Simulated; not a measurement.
SrCaTe2 as one 4-atom ordering (R-3m) on the rocksalt lattice, relaxed with r2SCAN in a PAW code. It is trigonal, R-3m (No. 166); conventional cell a = 4.626 Å, c = 22.677 Å, 35.02 Å³ an atom. Sr is surrounded by 6 Te at 3.33 Å; Ca is surrounded by 6 Te at 3.22 Å; Te is surrounded by 3 Ca at 3.22 Å and 3 Sr at 3.33 Å.

The axes x, y and z are those of this cell:
```
Sr Ca Te
1.0
     2.31296    1.33539    7.55898
    -2.31296    1.33539    7.55898
     0.00000   -2.67078    7.55898
Sr Ca Te
1 1 2
Direct
  0.00000 0.00000 0.00000
  0.50000 0.50000 0.50000
  0.24575 0.24575 0.24575
  0.75425 0.75425 0.75425
```

Unstrained: The PBE gap is indirect, 1.642 eV (Γ to F), below the direct gap of 2.533 eV at F. The r2SCAN gap is indirect, 2.048 eV (Γ to F), below the direct gap of 2.960 eV at F. With HSE06 the valence top lies at Γ and the conduction bottom at F, 2.388 eV higher; the smallest vertical gap, at F, is 3.382 eV. Meshes: PBE 6×6×6, r2SCAN 6×6×6, HSE06 4×4×4. Strains are changes of length per length, and xy shears are angles. After each strain the atoms were relaxed again with r2SCAN within the symmetry that the strain leaves, so tilts or polar shifts that break it weren't tested; points keep the names that they have in the unstrained zone. These are computed values for a spin-unpolarised cell that may be hypothetical; none is a measurement.

**Question.** Apply xy shear, engineering strain (angle) +4.36 %. How far does the gap move, against the unstrained cell?

**Answer.** PBE: the gap goes from 1.642 to 1.554 eV (-0.088 eV); with r2SCAN the top three valence levels at Γ, grouped 1+2 from the top over 18 meV, become 1+1+1 over 198 meV. r2SCAN: the gap goes from 2.048 to 1.955 eV (-0.093 eV). The r2SCAN energy rises by 5.0 meV an atom.

**Question.** Apply uniaxial +2.91 % along x, other directions held. How far does the gap move, against the unstrained cell?

**Answer.** PBE: the gap goes from 1.642 to 1.638 eV (-0.004 eV); with r2SCAN the top three valence levels at Γ, grouped 1+2 from the top over 18 meV, become 1+1+1 over 163 meV. r2SCAN: the gap goes from 2.048 to 2.040 eV (-0.008 eV). HSE06: the gap goes from 2.388 to 2.383 eV (-0.005 eV). The r2SCAN energy rises by 5.9 meV an atom.

No spin-orbit coupling is included; it can move band edges with weight on the heavy atoms by tenths of an eV.

The splittings at Γ are without spin-orbit coupling, which regroups them where it is of like size or larger.

Wall times with 4 atoms in the input: PBE band structure, 2.6 s on 2 threads; PBE relaxation, 7.2 s on 2 threads; r2SCAN relaxation, 11 s on 2 threads; PBE single point (2 runs), 10 to 16 s each on 4 threads; r2SCAN single point (3 runs), 4 to 29 s each on 2 to 4 threads; HSE06 single point (2 runs), 81 s to 2.9 min each on 2 to 4 threads. They ran on AMD EPYC 9R45 (Zen 5), where recorded. Each time covers all that its run computed. Some hosts were shared, and the program was a development build.
